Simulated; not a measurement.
The elements of this relaxed trial crystal are hidden behind letters.

```
lattice vectors (Å)
   4.4281    0.0000    0.0000
   0.0000    4.4281    0.0000
   0.0000    0.0000    7.3348
fractional positions
X 0.5000 0.0000 0.7956
X 0.0000 0.5000 0.2044
Z 0.0000 0.5000 0.6468
Z 0.5000 0.0000 0.3532
Q 0.0000 0.0000 0.0000
Q 0.5000 0.5000 0.0000
```

The calculation used DFT PBE, scalar-relativistic, plane waves, PAW. The final run on the 6-atom cell used 420 eV, a Γ-centred 6×6×4 mesh, 0.02 eV smearing and no spin polarisation.

| Quantity | Value |
| --- | --- |
| Space group | P4/nmm (No. 129) |
| Conventional cell | a = 4.428 Å, c = 7.335 Å |
| Volume per atom | 23.97 Å³ |
| Density | 4.43 g/cm³ |
| Energy over the elements | −3.301 eV/atom |
| Gap on the 6×6×4 mesh of the 6-atom cell | 5.44 eV |

Energies are uncorrected and count from the elements' standard states at the same level.

Question: X is an s-block element of period 6, Z is a p-block element of period 3 and Q is a p-block element of period 2. Which elements are they?

Answer: X = Ba, Z = Cl, Q = F, so the formula is BaClF, here in the matlockite type. Density times volume gives a mean mass of 4.43 × 23.97/1.6605 = 63.9 u per atom, and this set has 63.9 u. Among the elements that the hints allow, noble gases aside, only these give it. Around Ba lie 4 F at 2.67 Å and 5 Cl at 3.24–3.32 Å; Cl has 5 Ba at 3.24–3.32 Å and 4 F at 3.41 Å; around F lie 4 Ba at 2.67 Å, 4 F at 3.13 Å and 4 Cl at 3.41 Å.

Kohn–Sham gaps at this level usually fall short of measured ones. A later test with randomly moved atoms came back to the same energy, though modes that don't fit the test's cell weren't probed.

Wall times with 6 atoms in the input, where recorded: PBE single point, 7.3 s; PBE cell relaxation (2 runs), 20 to 42 s each. They ran on one thread of Intel Xeon Platinum 8488C (Sapphire Rapids). Launch command: `dft run input.yaml --threads 1 --pin off --max-ram 2560MiB --backend cpu --events-out ev --progress --plain --runs-dir out`. Each time covers all that its run computed. The hosts were shared, so the times are rough. The program was a development build.
